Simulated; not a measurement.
Level of theory: DFT PBE, scalar-relativistic, plane waves, PAW. All cells share a 420 eV cutoff and Γ-centred k meshes spaced at most about 0.3 Å⁻¹ (about 0.25 or finer for metals, 2π included). No spin polarisation in the final relaxations.

These are static total energies at zero pressure. All come from trial cells, and lower structures may exist.

Question: Order these relaxed structures of Ba2TaC2 by energy, lowest first, with the energy over the lowest of them.
1.

```
Ba Ta C
1.0
     3.45005    0.00000    0.00000
    -1.72502    2.98783    0.00000
     0.00000    0.00000   10.83141
Ba Ta C
2 1 2
Direct
  0.66667 0.33333 0.77292
  0.33333 0.66667 0.22708
  0.00000 0.00000 0.50000
  0.66667 0.33333 0.39326
  0.33333 0.66667 0.60674
```

2.

```
Ba Ta C
1.0
     3.62319    0.00000    0.00000
    -1.81159    3.13777    0.00000
     0.00000    0.00000   10.24214
Ba Ta C
2 1 2
Direct
  0.66667 0.33333 0.27313
  0.66667 0.33333 0.72687
  0.00000 0.00000 0.00000
  0.33333 0.66667 0.07933
  0.33333 0.66667 0.92067
```

3.

```
Ba Ta C
1.0
    -1.65643    3.05672    5.46564
     1.65643   -3.05672    5.46564
     1.65643    3.05672   -5.46564
Ba Ta C
2 1 2
Direct
  0.66586 0.66586 0.00000
  0.33414 0.33414 0.00000
  0.00000 0.00000 0.00000
  0.87217 0.37217 0.50000
  0.12783 0.62783 0.50000
```

Answer: 2 (0 meV/atom), 1 (118 meV/atom), 3 (283 meV/atom). Forms: 2 P-6m2; 1 P-3m1; 3 Immm. Counting C atoms around Ba and Ta (those within 1.25 times the shortest such distance or 1.15 times the sum of covalent radii, 1.27 where that leaves under three; a plus sign parts nearer from farther groups): cell 2 has Ba 3, Ta 6; cell 1 has Ba 3, Ta 6; cell 3 has Ba 2+2, Ta 4. Cell 2 holds C–C pairs (shortest 1.62 Å) (bonds between like non-metal atoms; other contacts aren't counted). Even the lowest lies +0.14 eV/atom against the elements.

Spin–orbit coupling, which can matter for Ta, is left out. A magnetic state wasn't ruled out in cells without spin, among them P-6m2, P-3m1, Immm. Cells relaxed within their symmetry can be saddle points. Some candidate types were left out of the draw beforehand, so a known form may be missing.

Timing: 3 of the runs behind this (PBE cell relaxation; inputs of 5 atoms) took 2.2 to 16 min of wall time each, on one thread of Arm Neoverse N1. Launch command: `dft run input.yaml --threads 1 --pin off --max-ram 2560MiB --backend cpu --events-out ev --progress --plain --runs-dir out`. The hosts were shared with other jobs. The program was a development build.
